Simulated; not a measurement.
# GeCl2: the cost of one run

Computed with an electronic-structure code (DFT PBE, scalar-relativistic, plane waves, PAW, unless a step's input says otherwise).

1 further run of the same task is left out (set aside as unsound or not needed).

## (1) Starting point

The structure is cubic, space group Fm-3m (No. 225). The conventional cell has a = 6.620 Å, b = 6.620 Å, c = 6.620 Å, α = 90.00°, β = 90.00°, γ = 90.00°. Around Ge (site symmetry m-3m) lie 8 Cl at 2.87 Å. Cl (site symmetry -43m) is surrounded by 4 Ge at 2.87 Å.

As a file:

```xyz
3
Lattice="0.0000 3.3102 3.3102 3.3102 0.0000 3.3102 3.3102 3.3102 0.0000" Properties=species:S:1:pos:R:3 pbc="T T T"
Ge    0.0000    0.0000    0.0000
Cl    1.6551    1.6551    1.6551
Cl    4.9653    4.9653    4.9653
```

It is the end of an earlier relaxation with the same method, from a generated guess; it needn't be the stable form of this composition. At a tolerance of 0.02 Å it has space group Fm-3m (No. 225); it has 24.18 Å³/atom, an uncorrected energy of -0.67 eV/atom over the elements and, on its mesh, gap 2.67 eV.

## (2) The cell scaled to 0.97 of its volume

File input.yaml:

```yaml
crystal:
  lattice:
    - [0.0, 3.2767879234, 3.2767879234]
    - [3.2767879234, 0.0, 3.2767879234]
    - [3.2767879234, 3.2767879234, 0.0]
  atoms:
    - { symbol: Ge, position: [0.0, 0.0, 0.0] }
    - { symbol: Cl, position: [0.25, 0.25, 0.25] }
    - { symbol: Cl, position: [0.75, 0.75, 0.75] }
basis:
  ecutwfc: 420
kpoints:
  mp_grid: { grid: [6, 6, 6] }
hamiltonian:
  xc: pbe
scf:
  occupations: { method: gaussian, width: 0.02 }
output:
  forces: true
  stress: true
  eigenvalues: true
```

Started as:

```
$ dft run input.yaml --threads 1 --pin off --max-ram 2048MiB --backend cpu --events-out ev --progress --plain --runs-dir out
```

**Question.** How long does this run take on 1 thread of Arm Neoverse V1, shared host, and how much memory does it need?

About 1.5 s, with a peak of 0.31 GiB.
